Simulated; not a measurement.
Method: DFT PBE, scalar-relativistic, plane waves, PAW. All cells share a 420 eV cutoff and Γ-centred k meshes spaced at most about 0.3 Å⁻¹ (2π included). No spin polarisation.

These are static total energies at zero pressure.

Two forms of Cd4S3 were relaxed alike.

A. Space group P-43m (No. 215), cubic, a = 5.578 Å. Around Cd lie 3 S at 2.56 Å; around S lie 4 Cd at 2.56 Å.

B. Space group R3m (No. 160), trigonal, a = 7.846 Å, c = 10.330 Å. Cd on a site of symmetry m has 3 S at 2.64–2.65 Å and 2 Cd at 3.02 Å; around Cd on a site of symmetry 3m lie 3 S at 2.44 Å; around S lie 1 Cd at 2.44 Å and 3 Cd at 2.64–2.65 Å.

Question: Which would you expect to be lower, and how large is the difference?

Answer: B is lower, by 37 meV/atom. A has space group P-43m (No. 215), 24.8 Å³/atom and a gap of 0.60 eV on its mesh; B has space group R3m (No. 160), 26.2 Å³/atom and a gap of 1.24 eV. The lower one is the more open, so pressure narrows the difference. Origin: A, invented; B, invented, then shaken at random and relaxed again. The lowest form computed isn't among them: it has space group P3m1 (No. 156), 26.4 Å³/atom and lies 9 meV/atom below the best shown.

Kohn–Sham gaps at this level usually fall short of measured ones. Cells relaxed within their symmetry can be saddle points. Some candidate types were left out of the draw beforehand, so a known form may be missing.
